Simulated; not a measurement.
input.yaml

```yaml
crystal:
  lattice:
    - [0.0, 2.3780883197, 2.3780883197]
    - [2.3780883197, 0.0, 2.3780883197]
    - [2.3780883197, 2.3780883197, 0.0]
  atoms:
    - { symbol: Fe, position: [0.125, 0.125, 0.125] }
    - { symbol: Fe, position: [0.875, 0.875, 0.875] }
hamiltonian:
  xc: lda
  pseudopotentials:
    kind: paw
    paw:
      Fe: "pseudopotentials/Fe.paw"
basis:
  ecutwfc: 420
  fft_grid_basis: typed
kpoints:
  mp_grid: { grid: [19, 19, 19], shift: [0, 0, 0] }
magnetization:
  spin_polarized: false
scf:
  occupations: { method: fermi_dirac, width: 0.1 }
output:
  write_density: true
  write_potential: true
  elf: true
  volumetric_format: npy
```

Output

```
Warning: the record states the generating functional pbe (its physics header spells it `PBE`), which answers neither for hamiltonian.xc's functional nor for the lda family's — results may be inconsistent (PPs are generated against a specific XC)
Engine: dft, aarch64-unknown-linux-gnu
Pseudopotentials: kind: paw
Pseudopotential: Fe, paw, valence charge 16, recommended cutoff 420 eV (normal) 
Functional definition: SPW92
  exchange = slater_x
  correlation = pw_c
Crystal: 2 atoms, lattice volume = 26.898 Å³
Basis set: ecut = 420 eV, 531 PW (Γ)
Bands: 20, of which v1, the nominal top of the filled ones, is band 16 counted from 1 (15 counted from 0)
Symmetry: 48 space group operations
Space group: Fd-3m (ITA 227), of the structure as read, at distance tolerance 3.0e-5 Å
k-points: 220 of 6859
Non-local potential: Fe, projectors of the file, l = 0: 3, l = 1: 2, l = 2: 3, l = 3: 1
PAW form: soft (Blöchl's): semilocal exchange-correlation on the pseudo side does not see the compensation charge
PAW frozen core: Fe, regenerated for the run's functional, and the local potential with it (the file was generated under x = pbe(κ = 0.804, μ = 0.2195149727645171), c = pbe(β = 0.06672455060314922))
PAW one-centre angular grid: Fe, 590 points (default); XC on 64 Gauss nodes
Initial density: superposition of atomic densities (neutral atoms: chi_scale 0, normalization atom), corrected by the library's trained network
Initial wavefunctions: pseudopotential atomic-orbital guess
Functional: x = slater, c = lda
SCF iter   1: F=—  HF=-8837.606218 eV  |F-HF|=—  |Δ(HF+E_count)|=         —  Δρ=9.04e-3  dr2=1.10e-2  ethr=1.77e-3  ⟨swp⟩=4.3  Hψ=16811  notcnv=0
SCF iter   2: F=—  HF=-8837.605028 eV  |F-HF|=—  |Δ(HF+E_count)|=   1.19e-3  Δρ=5.05e-3  dr2=5.60e-3  ethr=3.45e-5  ⟨swp⟩=2.2  Hψ=8702  notcnv=0
SCF iter   3: F=—  HF=-8837.603804 eV  |F-HF|=—  |Δ(HF+E_count)|=   1.22e-3  Δρ=1.88e-3  dr2=5.20e-4  ethr=1.75e-5  ⟨swp⟩=2.0  Hψ=5904  notcnv=0
SCF iter   4: F=—  HF=-8837.603640 eV  |F-HF|=—  |Δ(HF+E_count)|=   1.64e-4  Δρ=5.60e-4  dr2=7.71e-5  ethr=1.62e-6  ⟨swp⟩=2.9  Hψ=8112  notcnv=0
SCF iter   5: F=—  HF=-8837.603628 eV  |F-HF|=—  |Δ(HF+E_count)|=   1.11e-5  Δρ=1.73e-4  dr2=8.99e-6  ethr=2.41e-7  ⟨swp⟩=2.0  Hψ=5977  notcnv=0
SCF iter   6: F=-8837.603628 eV  HF=-8837.603628 eV  |F-HF|=3.01e-8  |Δ(HF+E_count)|=   5.10e-7  Δρ=2.47e-5  dr2=9.54e-8  ethr=3.13e-10  ⟨swp⟩=3.0  Hψ=16580  notcnv=0
SCF 1 converged in 6 iterations: F = -8837.603628 eV  dr2 = 9.54e-8
SCF converged after 6 iterations
Free energy (F): -8837.603628 eV
Harris-Foulkes:  -8837.603628 eV  (|F-HF|=3.01e-8)
Internal energy: -8837.527936 eV  (E = F + TS)
E sigma→0 (E₀):  -8837.565782 eV
Entropy (-TS):   -0.075692 eV (-37.846 meV/atom)
Fermi energy:    14.556373 eV
--- Per-component energies (eV) ---
  E_band       = -549.728437
  E_kinetic    = 717.523811
  E_local      = -5146.409921  (includes V_loc(G=0)·N_el)
  E_nonlocal   = 442.261004
  E_hartree    = 2172.671115
  E_xc         = -235.514597
  E_vxc        = -304.820029  (∫ρ·V_xc dr)
  E_paw        = -2613.786896  (= ΣΔE_a)
  E_vpaw       = -603.642060  (= ΣTr[D̂ρ^β])
  E_aug_tail   = 0.001418  (compensation charges beyond the density's cutoff)
  E_ewald      = -4175.076942
  E_core_change = 0.803071  (= ΣΔE_core)
  E_smearing   = -0.075692  (= −TS)
  E_closure    = -0.000000  (closes the sum)
  Σ components = -8837.603628   (vs F -8837.603628, Δ=0.00e0)
--- Band table (eV; the first three rows and the last of 220) ---
  k-point 0: bands = ["-71.9288", "-71.4145", "-38.5379", "-38.5379", "-38.5379", "-37.8001", "-37.8001", "-37.8001", "7.5254", "11.4879", "11.4879", "11.8970", "11.8970", "11.8970", "14.1108", "14.1108", "14.1108", "15.9523", "15.9523", "29.5615"]
  k-point 1: bands = ["-71.9260", "-71.4171", "-38.5405", "-38.5405", "-38.5378", "-37.8008", "-37.7975", "-37.7975", "7.5862", "11.4507", "11.4507", "11.9000", "11.9514", "11.9514", "14.0754", "14.1051", "14.1051", "15.9520", "15.9520", "28.0360"]
  k-point 2: bands = ["-71.9180", "-71.4245", "-38.5479", "-38.5479", "-38.5375", "-37.8026", "-37.7901", "-37.7901", "7.7666", "11.3810", "11.3810", "11.9110", "12.0675", "12.0675", "13.9715", "14.0936", "14.0936", "15.9499", "15.9499", "26.3255"]
  k-point 219: bands = ["-71.6814", "-71.6527", "-38.7193", "-38.7077", "-38.2068", "-38.1447", "-37.6356", "-37.6260", "10.5574", "10.6234", "12.3027", "12.4256", "12.8773", "13.0634", "13.3979", "13.5156", "16.1571", "16.1797", "17.6983", "18.0698"]
```

The run behind this (2 atoms in its input) took 3.9 s of wall time on 2 threads of Arm Neoverse V1. The host was shared, so the time is rough. The program was a development build.
